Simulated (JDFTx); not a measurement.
# TePd (F-43m) in JDFTx: Wannier functions with RPBE+D3+U

Aim: the Wannier functions of TePd with RPBE+D3+U.

Program: JDFTx 1.7.0 (patched build). These are calculated values, not measurements. Logs are shortened: lines on timing, memory, paths and dates and some standing lists are left out, and cuts for length are marked. The log counts tension as positive stress, the text compression.

## (1) The crystal as given

It takes space group F-43m (No. 216, cubic). Conventional cell: a = 6.621 Å, b = 6.621 Å, c = 6.621 Å, α = 90.00°, β = 90.00°, γ = 90.00°. Around Pd (site symmetry -43m) lie 4 Te at 2.87 Å. Te (site symmetry -43m) has 4 Pd at 2.87 Å as nearest neighbours.

Measurements of this composition are mostly on another form, of space group No. 194.

## (2) Wannier functions, RPBE+D3+U

Input file wannier.in:

```
lattice \
    0.0000000000     6.2561253429     6.2561253429 \
    6.2561253429     0.0000000000     6.2561253429 \
    6.2561253429     6.2561253429     0.0000000000
coords-type Lattice
ion Pd     0.0000000000     0.0000000000     0.0000000000 1
ion Te     0.2500000000     0.2500000000     0.2500000000 1

ion-species pseudo/Pd.upf
ion-species pseudo/Te.upf
elec-cutoff 54 432
elec-ex-corr gga-x-rpbe gga-c-pbe
van-der-waals D3
kpoint-folding 4 4 4
elec-smearing Fermi 0.0018374661
elec-n-bands 43
add-U Pd d 0.036749
forces-output-coords Cartesian

wannier-initial-state run.$VAR
wannier-dump-name wannier.$VAR
wannier localizationMeasure FiniteDifference addAtomicOrbitals yes ignorePtillGroup 0 projectionThresholds 0.05 0.95 saveWfnsRealSpace no
wannier-minimize nIterations 1000 energyDiffThreshold 1e-6
```

Potentials or basis: PseudoDojo-SR-PBE-0.5-stringent (Pd) + PseudoDojo-SR-PBE-0.4-stringent (Te) with smoothed tails.

Command:

```
> wannier -c 1 -i wannier.in -o wannier.out
```

The log of the run:

```text
*************** JDFTx 1.7.0 (patched build) ***************

Input parsed successfully to the following command list (including defaults):
[... the input with its defaults ...]

---------- Setting up symmetries ----------

Found 48 point-group symmetries of the bravais lattice
Found 24 space-group symmetries with basis
Applied RMS atom displacement 0 bohrs to make symmetries exact.

---------- Initializing the Grid ----------
R =
[            0      6.25613      6.25613  ]
[      6.25613            0      6.25613  ]
[      6.25613      6.25613            0  ]
unit cell volume = 489.718
G =
[  -0.502163   0.502163   0.502163  ]
[   0.502163  -0.502163   0.502163  ]
[   0.502163   0.502163  -0.502163  ]
Minimum fftbox size, Smin = [  84  84  84  ]
Chosen fftbox size, S = [  84  84  84  ]

---------- Initializing tighter grid for wavefunction operations ----------
R =
[            0      6.25613      6.25613  ]
[      6.25613            0      6.25613  ]
[      6.25613      6.25613            0  ]
unit cell volume = 489.718
G =
[  -0.502163   0.502163   0.502163  ]
[   0.502163  -0.502163   0.502163  ]
[   0.502163   0.502163  -0.502163  ]
Minimum fftbox size, Smin = [  60  60  60  ]
Chosen fftbox size, S = [  60  60  60  ]

---------- Exchange Correlation functional ----------
Initialized LibXC exchange functional 'Hammer, Hansen, and Norskov'
Initialized LibXC correlation functional 'Perdew, Burke & Ernzerhof'

---------- Setting up pseudopotentials ----------
Width of ionic core gaussian charges (only for fluid interactions / plotting) set to 0

Reading pseudopotential file 'pseudo/Pd.upf':
  'Pd' pseudopotential, 'PBE' functional
  Generated using ONCVPSP code by D. R. Hamann
  18 valence electrons, 3 orbitals, 6 projectors, 1001 radial grid points, with lMax = 2
    4S    l: 0   occupation:  2.0   eigenvalue: -3.135885
    4P    l: 1   occupation:  6.0   eigenvalue: -1.881528
    4D    l: 2   occupation: 10.0   eigenvalue: -0.148752
  Core radius for overlap checks: 1.48 bohrs.

Reading pseudopotential file 'pseudo/Te.upf':
  'Te' pseudopotential, 'PBE' functional
  Generated using ONCVPSP code by D. R. Hamann
  24 valence electrons, 5 orbitals, 8 projectors, 1001 radial grid points, with lMax = 3
    4S    l: 0   occupation:  2.0   eigenvalue: -6.041140
    4P    l: 1   occupation:  6.0   eigenvalue: -4.204457
    4D    l: 2   occupation: 10.0   eigenvalue: -1.530718
    5S    l: 0   occupation:  2.0   eigenvalue: -0.555231
    5P    l: 1   occupation:  4.0   eigenvalue: -0.218780
  Core radius for overlap checks: 1.78 bohrs.

Initialized 2 species with 2 total atoms.

Folded 1 k-points by 4x4x4 to 64 k-points.

---------- Setting up k-points, bands, fillings ----------
Adding inversion symmetry to k-mesh for non-inversion-symmetric unit cell.
Reduced to 8 k-points under symmetry.
Computing the number of bands and number of electrons
Reading initial fillings from 'run.fillings'.
nElectrons:  42.000000   nBands: 43   nStates: 8

----- Setting up reduced wavefunction bases (one per k-point) -----
average nbasis = 9287.797 , ideal nbasis = 9281.773

Initializing DFT-D3 calculator:
	Parameters set for gga-rpbe functional
	s6:  1.000  s_r6:  0.872
	s8:  0.514  s_r8:  1.000
	Per-atom parameters loaded for:
	Pd:  sqrtQ[a0]:  5.526  Rcov[a0]:  2.041  CN: [ 0.00 1.86 5.71 ]
	Te:  sqrtQ[a0]:  5.817  Rcov[a0]:  2.324  CN: [ 0.00 0.98 1.96 ]

---------- Setting up ewald sum ----------
Optimum gaussian width for ewald sums = 2.841424 bohr.
Real space sum over 1331 unit cells with max indices [  5  5  5  ]
Reciprocal space sum over 2197 terms with max indices [  6  6  6  ]

Computing DFT-D3 correction:
# coordination-number Pd 3.109
# coordination-number Te 3.186
# diagonal-C6 Pd 286.95
# diagonal-C6 Te 418.58
EvdW_6 =   -0.018872
EvdW_8 =   -0.007625

---------- Allocating electronic variables ----------
Reading eigenvalues from 'run.eigenvals'.
Initializing wave functions:  reading from 'run.wfns'

----- Initializing Supercell corresponding to k-point mesh -----
Lattice vector linear combinations in supercell:
[   4   0   0  ]
[   0   4   0  ]
[   0   0   4  ]
Supercell lattice vectors:
[  0  25.0245  25.0245  ]
[  25.0245  0  25.0245  ]
[  25.0245  25.0245  0  ]

---------- Initializing Wannier Function solver ----------

Adding atomic orbitals as trial orbitals (ignoring semicore orbitals):
  Added 9 orbitals each for 1 Pd atoms.
  Added 9 orbitals each for 1 Te atoms.
  Ignored 4 semicore bands overall.
  Ignored 0 outer-p bands overall.

---------- Initializing supercell grid for Wannier functions ----------
Setting up finite difference formula on k-mesh ... found a 8 neighbour formula.
nbasis = 11575 for k = [   0.000   0.000   0.000  ]

Computing initial overlaps ... done.
WannierMinimize: Iter:   0  Omega:  6.004322105356707e+01  |grad|_K:  1.378e+00
WannierMinimize: Iter:   1  Omega:  5.943843774859134e+01  |grad|_K:  1.277e+00  alpha:  1.000e+00  linmin:  3.922e-01
WannierMinimize: Iter:   2  Omega:  5.918922895619341e+01  |grad|_K:  7.948e-01  alpha:  1.000e+00  linmin:  2.122e-01
WannierMinimize: Iter:   3  Omega:  5.911165188588895e+01  |grad|_K:  3.310e-01  alpha:  1.000e+00  linmin: -4.763e-01
WannierMinimize: Iter:   4  Omega:  5.907865191154858e+01  |grad|_K:  1.654e-01  alpha:  1.000e+00  linmin: -6.170e-01
WannierMinimize: Iter:   5  Omega:  5.906713630438652e+01  |grad|_K:  1.568e-01  alpha:  1.000e+00  linmin:  1.202e-01
WannierMinimize: Iter:   6  Omega:  5.906666800598563e+01  |grad|_K:  1.615e-01  alpha:  1.000e+00  linmin:  7.019e-01
WannierMinimize: Iter:   7  Omega:  5.906435914137436e+01  |grad|_K:  3.013e-02  alpha:  1.000e+00  linmin: -1.918e-01
WannierMinimize: Iter:   8  Omega:  5.906418597718323e+01  |grad|_K:  2.066e-02  alpha:  1.000e+00  linmin: -9.355e-01
WannierMinimize: Iter:   9  Omega:  5.906397275321466e+01  |grad|_K:  1.944e-02  alpha:  1.000e+00  linmin:  1.087e-01
WannierMinimize: Iter:  10  Omega:  5.906394486322574e+01  |grad|_K:  6.201e-03  alpha:  3.402e-01  linmin: -6.362e-08
[... 6 lines left out ...]
WannierMinimize: Iter:  17  Omega:  5.906392996949177e+01  |grad|_K:  2.567e-03  alpha:  1.000e+00  linmin: -1.918e-01
WannierMinimize: Iter:  18  Omega:  5.906392602741283e+01  |grad|_K:  4.150e-03  alpha:  1.000e+00  linmin: -5.779e-02
WannierMinimize: Iter:  19  Omega:  5.906392064833459e+01  |grad|_K:  5.894e-03  alpha:  1.000e+00  linmin: -1.863e-02
WannierMinimize: Iter:  20  Omega:  5.906391336316243e+01  |grad|_K:  4.721e-03  alpha:  1.000e+00  linmin: -1.087e-01
WannierMinimize: Iter:  21  Omega:  5.906390066029473e+01  |grad|_K:  7.376e-03  alpha:  1.000e+00  linmin:  8.807e-03
WannierMinimize: Iter:  22  Omega:  5.906389304799673e+01  |grad|_K:  5.491e-03  alpha:  1.000e+00  linmin:  2.810e-03
WannierMinimize: Iter:  23  Omega:  5.906388896451331e+01  |grad|_K:  3.740e-03  alpha:  1.000e+00  linmin: -5.385e-01
WannierMinimize: Iter:  24  Omega:  5.906388463405971e+01  |grad|_K:  3.223e-03  alpha:  1.000e+00  linmin:  2.998e-02
WannierMinimize: Iter:  25  Omega:  5.906388423185275e+01  |grad|_K:  3.633e-03  alpha:  1.000e+00  linmin:  1.139e-01
WannierMinimize: Iter:  26  Omega:  5.906388334956933e+01  |grad|_K:  1.082e-03  alpha:  1.000e+00  linmin: -1.209e-01
WannierMinimize: Converged (|Delta Omega|<1.000000e-06 for 2 iters).

Optimum spread:
	Omega:  5.906388334956933e+01
	OmegaI: 3.988847843585729e+01

Centers in lattice coords:
	[ 1.21455e-10 -8.35686e-11 -2.3602e-10 ] spread: 0.989419 bohr^2
	[ 3.10151e-10 -8.12589e-10 4.21891e-10 ] spread: 1.225 bohr^2
	[ -2.51184e-10 -3.73106e-10 5.43496e-11 ] spread: 1.225 bohr^2
	[ -1.42864e-09 5.90674e-10 1.3354e-09 ] spread: 1.225 bohr^2
	[ -1.32981e-10 3.64996e-10 2.41589e-10 ] spread: 3.20235 bohr^2
	[ 5.80217e-10 1.7418e-10 -2.41619e-10 ] spread: 3.20234 bohr^2
[... 10 lines left out ...]
	[ 0.25 0.25 0.25 ] spread: 1.12586 bohr^2
	[ 0.25 0.25 0.25 ] spread: 1.12646 bohr^2
Dumping 'wannier.mlwfH' ... done. Relative discarded imaginary part: 1.324734e-08
Done!
```

Run time: 5.9 s. Hardware: 1 thread of Arm Neoverse V1, shared host; peak memory 0.13 GiB.

Results:

* Total Wannier spread: 16.54 Å² over 18 functions

Wannier centres (Å) and spreads (Å²):
```
function      x      y      z  spread
       1  0.000  0.000  0.000   0.277
       2  0.000  0.000  0.000   0.343
       3  0.000  0.000  0.000   0.343
       4  0.000  0.000  0.000   0.343
       5  0.000  0.000  0.000   0.897
       6  0.000  0.000  0.000   0.897
       7  0.000  0.000  0.000   0.878
       8  0.000  0.000  0.000   0.897
       9  0.000  0.000  0.000   0.878
      10  1.655  1.655  1.655   1.405
      11  1.655  1.655  1.655   2.602
      12  1.655  1.655  1.655   2.602
      13  1.655  1.655  1.655   2.602
      14  1.655  1.655  1.655   0.315
      15  1.655  1.655  1.655   0.315
      16  1.655  1.655  1.655   0.315
      17  1.655  1.655  1.655   0.315
      18  1.655  1.655  1.655   0.315
```

Caveat: the k mesh is coarse (spacing up to 0.41 Å⁻¹), so the values aren't converged; from symmetric atomic orbitals the minimisation can stall on a saddle, with spreads up to half too large; the U is typed as a test and isn't derived for this compound. Spin-orbit coupling is left out, which matters for the levels of Te.
